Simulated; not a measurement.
## Equilibrium volume of GaSb by functional

```cif
data_structure
_symmetry_space_group_name_H-M 'F-43m'
_symmetry_Int_Tables_number 216
_cell_length_a 6.2161
_cell_length_b 6.2161
_cell_length_c 6.2161
_cell_angle_alpha 90.000
_cell_angle_beta 90.000
_cell_angle_gamma 90.000
_cell_volume 240.19
loop_
_atom_site_label
_atom_site_type_symbol
_atom_site_symmetry_multiplicity
_atom_site_Wyckoff_symbol
_atom_site_fract_x
_atom_site_fract_y
_atom_site_fract_z
_atom_site_occupancy
Ga1 Ga 4 a 0.00000 0.00000 0.00000 1
Sb1 Sb 4 d 0.25000 0.25000 0.75000 1
```

The runs use the primitive cell with vectors (0.000, 3.108, 3.108), (3.108, 0.000, 3.108), (3.108, 3.108, 0.000) Å, to which the k mesh refers.

The structure is cubic, space group F-43m (No. 216). The conventional cell has a = 6.216 Å, b = 6.216 Å, c = 6.216 Å, α = 90.00°, β = 90.00°, γ = 90.00°. Ga (site symmetry -43m) is surrounded by 4 Sb at 2.69 Å. Sb (site symmetry -43m) has 4 Ga at 2.69 Å as nearest neighbours.

The cell was built from the zincblende type and relaxed in the same program, and has space group F-43m; it needn't be a known or the stable phase.

No spin–orbit coupling, which matters for the heavy atoms here.

All-electron LAPW, scalar-relativistic.

Settings: a Γ-centred 9×9×9 k mesh, Fermi–Dirac smearing of 0.08 eV, basis error target 1 meV/atom, no spin polarisation.

With PBE, a Birch–Murnaghan fit over five volumes gives V0 = 30.00 Å³/atom, B0 = 44.5 GPa and B0′ = 4.72. At the listed cell (30.02 Å³/atom) the functionals give these pressures:

| functional | P (GPa) |
| --- | --- |
| PBE | -0.03 |
| LDA | -3.70 |
| PBEsol | -2.31 |
| r²SCAN | -1.95 |

Taking the stiffness at this cell, B = B0 + B0′P = 44.4 GPa, to hold for all functionals, estimate each one's zero-pressure volume for this shape.

Murnaghan's form from the cell, V0 = V (1 − B0′P/B)^(−1/B0′), gives LDA 27.98, PBEsol 28.66, r²SCAN 28.85 Å³/atom, against 30.00 for PBE; in length, LDA -2.3 %, PBEsol -1.5 %, r²SCAN -1.3 % from PBE. Each functional's own stiffness differs, by 20 to 30 % at times, and the shifts of volume are uncertain by as much.

A second LDA run at V/V(cell) = 1.04 gives -5.00 GPa. Use both LDA points to improve its estimate.

The mean modulus over that step is −ΔP/Δln V = 33 GPa. A Murnaghan curve with the same B0′ through both points has B0 = 54 GPa and V0 = 27.62 Å³/atom, which replaces the first estimate of 27.98.

A second r²SCAN run at V/V(cell) = 0.96 gives 0.01 GPa. Use both r²SCAN points to improve its estimate.

The mean modulus over that step is −ΔP/Δln V = 48 GPa. A Murnaghan curve with the same B0′ through both points has B0 = 53 GPa and V0 = 28.83 Å³/atom, which confirms the first estimate of 28.85.

Run times: 10 timed runs behind this (inputs of 2 atoms) took 17 to 30 s of wall time each (median 22 s), on one thread (processor not recorded). The program was a development build.
